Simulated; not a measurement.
The cell is an ordered 4-atom cell of SnTe2Pb on the rocksalt lattice (P4/mmm); cell and atoms were relaxed with r2SCAN. Around Sn lie 6 Te at 3.23 Å; around Te lie 4 Pb at 3.23 Å and 2 Sn at 3.23 Å; around Pb lie 6 Te at 3.23 Å; around Te lie 4 Sn at 3.23 Å and 2 Pb at 3.23 Å.

Space group P4/mmm (No. 123). a = 4.563 Å, b = 4.563 Å, c = 6.470 Å, α = 90.00°, β = 90.00°, γ = 90.00°

| atom | site | symmetry | x | y | z |
| --- | --- | --- | --- | --- | --- |
| Sn | 1a | 4/mmm | 0.0000 | 0.0000 | 0.0000 |
| Te | 1b | 4/mmm | 0.0000 | 0.0000 | 0.5000 |
| Pb | 1d | 4/mmm | 0.5000 | 0.5000 | 0.5000 |
| Te | 1c | 4/mmm | 0.5000 | 0.5000 | 0.0000 |

3 runs of a plane-wave code on this cell differ in the functional (and in the settings that go with it). Levels are in eV from each run's valence top; v1 is the last filled band, c1 the first empty one.

Run A, mean stress 0.0 GPa (compression positive):
```tsv
point	v4	v3	v2	v1	c1	c2
Γ	-3.67	-2.21	-2.21	-2.18	2.78	3.45
X	-2.02	-1.89	-1.32	-0.97	0.93	1.06
M	-3.69	-3.69	-3.68	-3.64	2.78	2.78
Z	-3.01	-3.01	-2.21	-1.99	1.87	2.19
```

Run B, mean stress +0.7 GPa (compression positive):
```tsv
point	v4	v3	v2	v1	c1	c2
Γ	-3.37	-1.93	-1.93	-1.91	2.60	3.31
X	-1.77	-1.65	-1.19	-0.90	0.97	0.97
M	-3.39	-3.39	-3.37	-3.35	2.60	2.60
Z	-2.73	-2.73	-2.01	-1.84	1.81	2.07
```

Run C, mean stress -0.3 GPa (compression positive):
```tsv
point	v4	v3	v2	v1	c1	c2
Γ	-3.85	-2.26	-2.26	-2.23	2.89	3.87
X	-2.09	-1.96	-1.33	-0.99	1.23	1.26
M	-3.88	-3.88	-3.85	-3.84	2.89	2.89
Z	-3.14	-3.14	-2.28	-2.06	2.17	2.46
```

Q: Match the runs to PBE, r2SCAN, HSE06.

A: A is r2SCAN, B is PBE, C is HSE06. In order of the gap: PBE 0.09, r2SCAN 0.23, HSE06 0.36 eV. The stress vanishes for r2SCAN, which relaxed the cell.

The cell comes from a prototype generator: it can be a known phase or a hypothetical one. Spin polarisation is off.

Spin-orbit coupling is left out; in compounds of Pb, Bi, Tl or Hg it can lower a gap by up to about 1 eV, split its edges or invert the bands.

The stress of a hybrid is loosely converged in these runs.

Gaps or overlaps of about a tenth of an eV are at the limit of these meshes: between the points read a gap can be smaller or closed.

The meshes of the hybrids are coarse, so their gaps aren't converged to the digits shown.

Wall times with 4 atoms in the input: PBE band structure, 9.9 s; r2SCAN single point, 14 s; PBE relaxation, 28 s; r2SCAN relaxation, 36 s; HSE06 single point, 3.2 min. They ran on 2 threads (processor not recorded). This isn't a like-for-like benchmark. The program was a development build.
